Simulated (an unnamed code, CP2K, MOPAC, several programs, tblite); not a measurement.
# SnGe3Te4 (ordering on rocksalt) from semi-empirical methods to plane-wave DFT

An ordered 8-atom cell of SnGe3Te4 on the rocksalt lattice (Pm-3m), relaxed with r2SCAN in the unnamed code, was computed with several methods. The symmetry is Pm-3m (No. 221, cubic); conventional cell a = 6.082 Å, 28.12 Å³ an atom. Ge has 6 Te at 3.04 Å; Te has 2 Sn at 3.04 Å and 4 Ge at 3.04 Å; Sn has 6 Te at 3.04 Å; Te has 6 Ge at 3.04 Å. The cell comes from a prototype generator: it can be a known phase or a hypothetical one. Spin polarisation is off.

```cif
data_structure
_symmetry_space_group_name_H-M 'P 1'
_symmetry_Int_Tables_number 1
_cell_length_a 6.0819
_cell_length_b 6.0819
_cell_length_c 6.0819
_cell_angle_alpha 90.000
_cell_angle_beta 90.000
_cell_angle_gamma 90.000
_cell_volume 224.97
loop_
_atom_site_label
_atom_site_type_symbol
_atom_site_fract_x
_atom_site_fract_y
_atom_site_fract_z
_atom_site_occupancy
Ge1 Ge 0.50000 0.00000 0.00000 1
Te1 Te 0.00000 0.50000 0.50000 1
Ge2 Ge 0.00000 0.50000 0.00000 1
Te2 Te 0.50000 0.00000 0.50000 1
Ge3 Ge 0.00000 0.00000 0.50000 1
Te3 Te 0.50000 0.50000 0.00000 1
Sn1 Sn 0.50000 0.50000 0.50000 1
Te4 Te 0.00000 0.00000 0.00000 1
```

Gaps and times are for a single point on this cell; volume and bulk modulus come from each method's own relaxation or energy curve at fixed shape. Times are rough, from shared hosts (Arm Neoverse N1), and each method has its own mesh and cell size. A star marks a curve whose lowest point is an end point. PM6 (MOPAC), PM7 (MOPAC), GFN1-xTB (tblite) treat a cluster of cells at its zone centre, which samples few k points: where these miss a band edge, the gap comes out too large for that reason alone. Gaps from k meshes are read at a limited set of points (mesh, symmetry points, PBE's band edges), so each method's own least gap may be somewhat smaller. xTB and the PM methods were fitted mostly to molecules, and can miss a solid's gap by electronvolts. Minimal bases can be far off for gaps. d marks a direct gap, i an indirect one (no mark: not told apart), a dash a value that wasn't computed or didn't pass its checks.

| method | kind | gap (eV) | own volume (Å³/atom) | bulk modulus (GPa) | atoms computed | processor time |
| --- | --- | --- | --- | --- | --- | --- |
| light PBE (260 eV, its own mesh) | light plane-wave | 0 | – | – | 8 | 6.5 s |
| GFN1-xTB (tblite) | tight binding | 0 | – | – | 64 | – |
| PM7 (MOPAC) | semi-empirical | 4.29 | – | – | 64 | – |
| PBE/SZV (CP2K) | small basis | 0 | 31.40* | – | 8 | – |
| PBE | semilocal | overlap 0.05 | 28.63 | 47 | 8 | 24 s |
| PBE/DZVP (CP2K) | small basis | overlap 0.11 | 29.15 | 45 | 8 | – |
| r2SCAN | semilocal | overlap 0.13 | 28.12 | 52 | 8 | 47 s |
| PM6 (MOPAC) | semi-empirical | 2.60 | – | – | 64 | – |

Volumes against r2SCAN's: PBE +1.8 %, PBE/DZVP (CP2K) +3.7 %.

Runs without a result: GFN2-xTB (tblite) (single point).

With PBE and r2SCAN the bands overlap or touch, or nearly. Semilocal functionals can close a real gap, so this doesn't show a metal; small gaps of other methods may in turn close between the points read or with spin-orbit coupling, and the solid may be a semimetal.

No spin-orbit coupling is included; it can move band edges with weight on the heavy atoms by tenths of an eV.
